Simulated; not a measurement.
# TiNiS2 under compression: one row to predict

The cell was found from a structure generator's guess, not taken from experiment.

These are results of DFT PBE, scalar-relativistic, plane waves, PAW, not measurements. Plane waves to 420 eV, a 12×12×6 mesh through Γ for the 4-atom cell and 0.10 eV Gaussian smearing; no spin polarisation.

```yaml
crystal:
  lattice:
    - [3.39033, 0.00000, 0.00000]
    - [-1.69516, 2.93611, 0.00000]
    - [0.00000, 0.00000, 5.69585]
  atoms:
    - { symbol: Ti, position: [0.00000, 0.00000, 0.50000] }
    - { symbol: Ni, position: [0.00000, 0.00000, 0.00000] }
    - { symbol: S, position: [0.33333, 0.66667, 0.23788] }
    - { symbol: S, position: [0.66667, 0.33333, 0.76212] }
```

The cell was set to several volumes, with shape and atoms relaxed at each where symmetry leaves them free. Pressure is positive in compression, and energies count from the lowest row. No row has a gap on its mesh.

```tsv
row	V (Å³/atom)	P (GPa)	ΔE (meV/atom)
1	12.474	22.33	104.8
2	12.899	?	?
3	13.324	9.26	23.0
4	13.749	4.23	5.4
5	14.175	-0.01	0.0
6	14.600	-3.58	5.0
7	15.025	-6.57	18.6
8	15.592	-9.84	48.0
```

Question: Find B = −V·ΔP/ΔV from rows 4 and 6 and from rows 1 and 3, and from the two its slope B′ and its value B0 at zero pressure.

Answer: Rows 4 and 6 give −(13.749 + 14.600)/2 × (-3.58 − (4.23))/(14.600 − 13.749) = 130.1 GPa at a mean pressure of 0.33 GPa. Rows 1 and 3 give −(12.474 + 13.324)/2 × (9.26 − (22.33))/(13.324 − 12.474) = 198.3 GPa at a mean pressure of 15.79 GPa. So B′ = (198.3 − 130.1)/(15.79 − (0.33)) = 4.41 and B0 = 130.1 − 4.41 × (0.33) = 128.6 GPa. A third-order Birch–Murnaghan fit to all the energies gives B0 = 129.4 GPa and B′ = 4.7.

Question: Estimate the pressure and energy of row 2.

Answer: From row 5, V0 = 14.175 × (1 + (-0.01)/128.6) = 14.174 Å³/atom. Murnaghan's form P = (B0/B′)·[(V0/V)^B′ − 1] gives (128.6/4.41) × [(14.174/12.899)^4.41 − 1] = 15.03 GPa; the computed pressure is 15.24 GPa, so the estimate is off by -0.21 GPa. The work of compression from row 3, with the mean of the two pressures, gives ΔE = 23.0 + (15.03 + 9.26)/2 × (13.324 − 12.899)/160.2 × 1000 = 55.2 meV/atom (1 eV/Å³ = 160.2 GPa); the computed value is 55.2 meV/atom.

The zero gap may come from the functional, which often closes small gaps, or the cell may be a true semimetal. No Hubbard U is applied to the 3d shell of Ni. Trial moments died out on the coarse mesh, so the last step has no spin; another magnetic start might hold. All volumes keep the k mesh of the relaxed cell. A later test with randomly moved atoms came back to the same energy, though modes that don't fit the test's cell weren't probed.

Wall time of the runs with 4 atoms in the input, where recorded: PBE cell relaxation (2 runs), 33 to 42 s each; PBE fixed-volume relaxation (7 runs), 44 to 67 s each. They ran on one thread of AMD EPYC 7R43 (Zen 3). Launch command: `dft run input.yaml --threads 1 --pin off --max-ram 2560MiB --backend cpu --events-out ev --progress --plain --runs-dir out`. The times give a sense of scale, and aren't a controlled comparison. The hosts were shared, so the times are rough. The program was a development build.
